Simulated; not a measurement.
The calculation used DFT PBE, scalar-relativistic, plane waves, PAW. All cells share a 420 eV cutoff and Γ-centred k meshes spaced at most about 0.3 Å⁻¹ (about 0.25 or finer for metals, 2π included). No spin polarisation.

These are static total energies at zero pressure.

Question: Order these relaxed structures of TiNbTe₃ by energy, lowest first, with the energy over the lowest of them.
A.

```
Ti Nb Te
1.0
     6.67052    0.00000    0.00000
    -3.33526    5.77684    0.00000
     0.00000    0.00000    6.57492
Ti Nb Te
2 2 6
Direct
  0.00000 0.00000 0.50000
  0.00000 0.00000 0.00000
  0.66667 0.33333 0.00000
  0.33333 0.66667 0.00000
  0.00000 0.66082 0.73490
  0.66082 0.00000 0.73490
  0.66082 0.66082 0.26510
  0.33918 0.00000 0.26510
  0.33918 0.33918 0.73490
  0.00000 0.33918 0.26510
```

B.

```
Ti Nb Te
1.0
     3.45420    1.99428    6.25678
    -3.45420    1.99428    6.25678
     0.00000   -3.98857    6.25678
Ti Nb Te
2 2 6
Cartesian
  0.0000 0.0000 12.6728
  0.0000 0.0000 6.0976
  0.0000 0.0000 15.5330
  0.0000 0.0000 3.2374
  1.0478 1.9625 10.9691
  -2.2234 -0.0738 10.9691
  1.1756 -1.8887 10.9691
  -1.0478 -1.9625 7.8013
  2.2234 0.0738 7.8013
  -1.1756 1.8887 7.8013
```

C.

```
Ti Nb Te
1.0
     7.20295    0.00000    0.00000
     0.00000    3.69114    0.00000
    -2.57637    0.00000    9.38422
Ti Nb Te
2 2 6
Cartesian
  0.8305 0.9228 4.6835
  3.7961 2.7684 4.7007
  0.4540 0.9228 1.2417
  4.1726 2.7684 8.1425
  5.1773 0.9228 0.1251
  2.8675 0.9228 2.8866
  -0.7353 2.7684 3.1808
  -0.5507 2.7684 9.2591
  1.7590 2.7684 6.4976
  5.3619 0.9228 6.2035
```

Answer: C (0 meV/atom), A (57 meV/atom), B (72 meV/atom). Forms: C P2_1/m; A P-31m; B R-3. Counting Te atoms around Nb and Ti (those within 1.25 times the shortest such distance or 1.15 times the sum of covalent radii, 1.27 where that leaves under three): C has Ti 6, Nb 6; A has Ti 6, Nb 6; B has Ti 6, Nb 6. All come from invented guesses.

The k mesh leaves some 4 meV/atom of noise in the energy of each metallic cell. Spin–orbit coupling, which can matter for Te, is left out. Cells relaxed within their symmetry can be saddle points. Some types were kept out of the candidates beforehand, so the set may lack a known form.
